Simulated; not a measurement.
Computed with DFT PBE, scalar-relativistic, plane waves, PAW. Cutoff 420 eV, Γ-centred meshes of about 0.25 Å⁻¹ or finer for metals and 0.3 Å⁻¹ for insulators (2π included), Gaussian smearing. No spin polarisation.

Relaxed forms of WCl2:

Cell 1.

Space group P2_1/m (No. 11). a = 5.240 Å, b = 3.021 Å, c = 8.450 Å, α = 90.00°, β = 92.88°, γ = 90.00°
```csv
atom,site,symmetry,x,y,z
W,2e,m,0.2611,0.7500,0.9534
Cl,2e,m,0.8286,0.7500,0.2749
Cl,2e,m,0.6689,0.7500,0.8170
```

Cell 2.

Space group P-1 (No. 2). a = 5.773 Å, b = 6.390 Å, c = 8.142 Å, α = 87.62°, β = 86.14°, γ = 74.06°
```json
{"atom": "W", "site": "2i", "symmetry": "1", "x": "0.2873", "y": "0.7079", "z": "0.0420"}
{"atom": "W", "site": "2i", "symmetry": "1", "x": "0.2817", "y": "0.1474", "z": "0.0479"}
{"atom": "Cl", "site": "2i", "symmetry": "1", "x": "0.8104", "y": "0.5576", "z": "0.7519"}
{"atom": "Cl", "site": "2i", "symmetry": "1", "x": "0.8192", "y": "0.0637", "z": "0.7200"}
{"atom": "Cl", "site": "2i", "symmetry": "1", "x": "0.6859", "y": "0.5724", "z": "0.1604"}
{"atom": "Cl", "site": "2i", "symmetry": "1", "x": "0.6695", "y": "0.0670", "z": "0.1938"}
```

**Question.** Order them by Kohn–Sham gap, widest first, and say which is lowest in energy.

**Answer.** Gaps on the mesh: 0.49 eV for cell 2, none for cell 1. Lowest in energy is cell 2; cell 1 lies 112 meV/atom higher. The lowest form also has the widest gap. Counting Cl atoms around W (those within 1.25 times the shortest such distance or 1.15 times the sum of covalent radii): cell 1 (P2_1/m, 22.3 Å³/atom) has W 5; cell 2 (P-1, 24.0 Å³/atom) has W 5.

Gaps are read on each cell's k mesh and can be smaller between its points; Kohn–Sham gaps at this level usually fall short of measured ones, and a small gap can close altogether. Weakly bound directions are ill-defined at this level, which has no dispersion term (P2_1/m, P-1), and this can change margins and order among such cells. These runs have no spin–orbit coupling, which can matter for W. With atoms moved at random, cell 1 (by 59 meV/atom) fell into a lower structure. Cell 2 had no clear such test and can be a saddle point. Some types were kept out of the candidates beforehand, so the set may lack a known form.

The preference for cell 2 probably reflects metal–metal bonding. W(II) is d⁴, and its extended 5d orbitals overlap well between neighbours. In cell 1 the coordinates give a nearly even net of W atoms, with the d electrons in partly filled bands. In cell 2 the net breaks up into rhombus-shaped W₄ units with shorter contacts inside them than between them. This suggests that bonding combinations are lowered and filled while antibonding ones are pushed up, which would account for both the gap and at least part of the energy gain. The Cl count is the same in both cells, so it doesn't explain the difference. Missing dispersion may contribute to the margin, since that attraction would probably favour the denser cell 1.

Neither cell is the known form of WCl₂, which is built from octahedral W₆ clusters capped by chloride, with the d electrons filling the W–W bonding levels. Both cells hold too few W atoms for such a cluster, so the ordering supports a preference for metal clustering but doesn't identify the ground state.

Wall-clock times, where recorded: PBE cell relaxation (2 runs, 6 to 12 atoms), 5.3 to 9.4 min each on 1 to 4 threads; PBE phonon run, 12 min on 3 threads. They ran on AMD EPYC (Zen 3). Launch command of the longest: `dft run input.yaml --threads 3 --pin off --max-ram 7680MiB --backend cpu --events-out ev --progress --plain --runs-dir out`. This isn't a like-for-like benchmark. The hosts were shared, and the program was a development build.
